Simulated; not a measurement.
## ZrSi: from a first guess to the relaxed rocksalt type

First guess:

```yaml
crystal:
  lattice:
    - [0.00000, 2.68098, 2.68098]
    - [2.68098, 0.00000, 2.68098]
    - [2.68098, 2.68098, 0.00000]
  atoms:
    - { symbol: Zr, position: [0.00000, 0.00000, 0.00000] }
    - { symbol: Si, position: [0.50000, 0.50000, 0.50000] }
```

These are results of DFT, PBE, PAW with the program's default frozen-core files, scalar-relativistic, not measurements.

Cell and atoms relax within the symmetry of the start on a 11×11×11 k mesh with 0.03 eV Fermi–Dirac smearing.

The start is built from a prototype, known or not as a phase of this compound; the cutoff is 420 eV.

Q: What is the pressure of the first guess?

A: 2.25 GPa.

Q: What does it relax to?

A: a = 5.397 Å, b = 5.397 Å, c = 5.397 Å, α = 90.00°, β = 90.00°, γ = 90.00° (conventional cell), 19.65 Å³ per atom:
```xyz
2
Lattice="0.0000 2.6985 2.6985 2.6985 0.0000 2.6985 2.6985 2.6985 0.0000" Properties=species:S:1:pos:R:3 pbc="T T T"
Zr    0.0000    0.0000    0.0000
Si    2.6985    2.6985    2.6985
```

Q: How much energy does the relaxation release?

A: 3 meV/atom.

The run behind this (2 atoms in its input) needed 4.3 s (wall time) on one thread (processor not recorded). The program was a development build.
